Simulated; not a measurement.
# A strain series on Cd2TeSe (ordering on wurtzite): epitaxial in the xy plane

Cd2TeSe, ordered on the wurtzite lattice (P3m1) with 4 atoms a cell, relaxed with r2SCAN in a plane-wave code, then strained (epitaxial in the xy plane; changes of length per length, axes as in the cell below) with the atoms relaxed again within the symmetry that is left. The symmetry is P3m1 (No. 156, trigonal); conventional cell a = 4.489 Å, c = 7.341 Å, 32.03 Å³ an atom. Se is surrounded by 4 Cd at 2.66–2.71 Å; Te is surrounded by 4 Cd at 2.80–2.84 Å; Cd is surrounded by 1 Se at 2.66 Å and 3 Te at 2.80 Å; Cd is surrounded by 3 Se at 2.71 Å and 1 Te at 2.84 Å. These are computed values for a spin-unpolarised cell that may be hypothetical; none is a measurement.

```
CELL_PARAMETERS angstrom
4.48897 0.00000 0.00000
-2.24448 3.88756 0.00000
0.00000 0.00000 7.34109
ATOMIC_POSITIONS crystal
Se 0.66667 0.33333 0.00298
Te 0.33333 0.66667 0.49673
Cd 0.66667 0.33333 0.64099
Cd 0.33333 0.66667 0.10930
```

Gaps are the least over each mesh (r2SCAN 6×6×4 when unstrained) and the special points, which keep their unstrained names; stress is the change from the unstrained cell, compression positive.

```
strain (%)  free normal strain (%)  gap, r2SCAN (eV)  edges, r2SCAN  in-plane stress, r2SCAN (GPa)  energy rise, r2SCAN (meV/atom)
     -4.83                   +4.00             0.432              Γ                          +4.04                            36.9
     -0.69                   +0.55             0.647              Γ                          +0.54                             0.6
       0.0                    0.00             0.662              Γ                           0.00                             0.0
```

Q: Estimate the row for a strain of -0.52 %.

A:
```
strain (%)  free normal strain (%)  gap, r2SCAN (eV)  edges, r2SCAN  in-plane stress, r2SCAN (GPa)  energy rise, r2SCAN (meV/atom)
     -0.52                   +0.42             0.651              Γ                          +0.40                             0.4
```

No spin-orbit coupling is included; it can move band edges with weight on the heavy atoms by tenths of an eV.

Run times: 7 timed runs behind this (inputs of 4 atoms) needed 7.9 to 46 s of wall time each (median 16 s), on 2 to 4 threads of Arm Neoverse V1 (where recorded). For example: r2SCAN single point (4 runs), 7.9 to 16 s each on 2 to 4 threads; r2SCAN relaxation, 46 s on 2 threads. Launch command of the longest: `dft run input.yaml --threads 2 --pin off --max-ram 2211MiB --backend cpu --events-out ev --progress --plain --runs-dir out`. Each time covers all that its run computed. Some hosts were shared, so the times are rough. The program was a development build.
